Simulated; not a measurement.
# TlBiTe2: the cost of one run

Program: an electronic-structure code. PAW datasets, plane waves. (Simulation; spin polarisation is off.)

The COD entry's cell or inner coordinates are ideal or old and differ from later refinements, so a difference from it is no clean test against experiment.

### 1 Starting point

The unstrained cell was relaxed with r2SCAN; in each strained cell the atoms were relaxed again with r2SCAN. Names of k-points are those of the unstrained zone, where strain can split equivalent points. First state: no strain.

Space group R-3m (No. 166), trigonal; a = 4.555 Å, c = 23.817 Å in the conventional setting, 35.66 Å³ an atom. Around Tl lie 6 Te at 3.43 Å; around Bi lie 6 Te at 3.17 Å; around Te lie 3 Bi at 3.17 Å and 3 Tl at 3.43 Å.

The structure in full:

```cif
data_structure
_symmetry_space_group_name_H-M 'R-3m:H'
_symmetry_Int_Tables_number 166
_cell_length_a 4.5548
_cell_length_b 4.5548
_cell_length_c 23.8166
_cell_angle_alpha 90.000
_cell_angle_beta 90.000
_cell_angle_gamma 120.000
_cell_volume 427.90
loop_
_atom_site_label
_atom_site_type_symbol
_atom_site_symmetry_multiplicity
_atom_site_Wyckoff_symbol
_atom_site_fract_x
_atom_site_fract_y
_atom_site_fract_z
_atom_site_occupancy
Tl1 Tl 3 a 0.00000 0.00000 0.00000 1
Bi1 Bi 3 b 0.33333 0.66667 0.16667 1
Te1 Te 6 c 0.66667 0.33333 0.09247 1
```

### 2 No strain: PBE

The input, input.yaml:

```yaml
crystal:
  lattice:
    - [2.2773868047, 1.3148498847, 7.9388563232]
    - [-2.2773868047, 1.3148498847, 7.9388563232]
    - [0.0, -2.6296997694, 7.9388563232]
  atoms:
    - { symbol: Tl, position: [0.0, 0.0, 0.0] }
    - { symbol: Bi, position: [0.5, 0.5, 0.5] }
    - { symbol: Te, position: [0.7591329973, 0.7591329973, 0.7591329973] }
    - { symbol: Te, position: [0.2408670027, 0.2408670027, 0.2408670027] }
kpoints:
  mp_grid: { grid: [6, 6, 6] }
  band_path:
    path:
      - [0.0, 0.0, 0.0]
      - [0.5, 0.5, 0.5]
      - [0.8150462181, 0.1849537819, 0.5]
      - [0.5, -0.1849537819, 0.1849537819]
      - [0.5, 0.0, 0.0]
      - [0.342476891, -0.342476891, 0.0]
      - [0.657523109, 0.0, 0.342476891]
      - [0.5, 0.0, 0.5]
      - [0.335938, 0.335938, 0.460938]
    npoints: 1
hamiltonian:
  xc: pbe
scf:
  occupations: { method: fermi_dirac, width: 0.02 }
  n_extra_bands: 5
output:
  forces: true
  stress: true
  eigenvalues: true
```

Launch:

```console
dft run input.yaml --threads 4 --pin off --max-ram 4608MiB --backend cpu --events-out ev --progress --plain --runs-dir out
```

**Question.** How long does this run take on 4 threads of AMD EPYC 7R43 (Zen 3), shared host, and how much memory does it need?

About 3.2 s, with a peak of 0.59 GiB.
